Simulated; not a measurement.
Consider a crystal of Zn₇O in space group P3m1 (No. 156), with Zn on 1b, 1c, 1b, 1a, 1a, 1b and 1a; O on 1a. The guess for Zn₇O was proposed by analogy with related compounds.

Theory: DFT PBE, scalar-relativistic, plane waves, PAW. Cutoff 420 eV, Γ-centred mesh, Gaussian smearing, no spin polarisation.

The zero of energy is the elements' standard structures at the same level (O₂ as a molecule); no fitted shifts are applied.

Task: Predict the relaxed structure.

Result:

Space group P3m1 (No. 156). a = 2.993 Å, b = 2.993 Å, c = 15.318 Å, α = 90.00°, β = 90.00°, γ = 120.00°
```csv
atom,site,symmetry,x,y,z
Zn,1b,3m.,0.3333,0.6667,0.7338
Zn,1c,3m.,0.6667,0.3333,0.8670
Zn,1b,3m.,0.3333,0.6667,0.4637
Zn,1a,3m.,0.0000,0.0000,0.5982
Zn,1a,3m.,0.0000,0.0000,0.9960
Zn,1b,3m.,0.3333,0.6667,0.1863
Zn,1a,3m.,0.0000,0.0000,0.3273
O,1a,3m.,0.0000,0.0000,0.1216
```

Zn on its first site is surrounded by 6 Zn at 2.67–2.70 Å and 6 Zn at 2.99 Å; Zn on its second site has 6 Zn at 2.63–2.67 Å and 6 Zn at 2.99 Å; Zn on its third site is surrounded by 6 Zn at 2.69–2.71 Å and 6 Zn at 2.99 Å; O has 4 Zn at 1.92–1.99 Å, 6 O at 2.99 Å and 1 Zn at 3.15 Å; 4 more sites not described. Another local minimum with the same sites may exist.

Task: Where does its energy lie, and is it a metal?

Result: The energy over the elements is −0.24 eV/atom and the gap on the 12×12×2 mesh of the 8-atom cell is 0 eV (a metal). It lies below the elements, which doesn't yet make it stable against other compounds or structures.

The last run used Gaussian smearing of 0.10 eV. Symmetry constrained the relaxation, so the result can be a saddle point.

Wall-clock times with 8 atoms in the input, where recorded: PBE single point (2 runs), 30 s each; PBE cell relaxation (2 runs), 82 s to 8.2 min each. They ran on one thread of AMD EPYC (Zen 3). Launch command: `dft run input.yaml --threads 1 --pin off --max-ram 2560MiB --backend cpu --events-out ev --progress --plain --runs-dir out`. Each time covers all that its run computed. The hosts were shared, so the times are rough. The program was a development build.
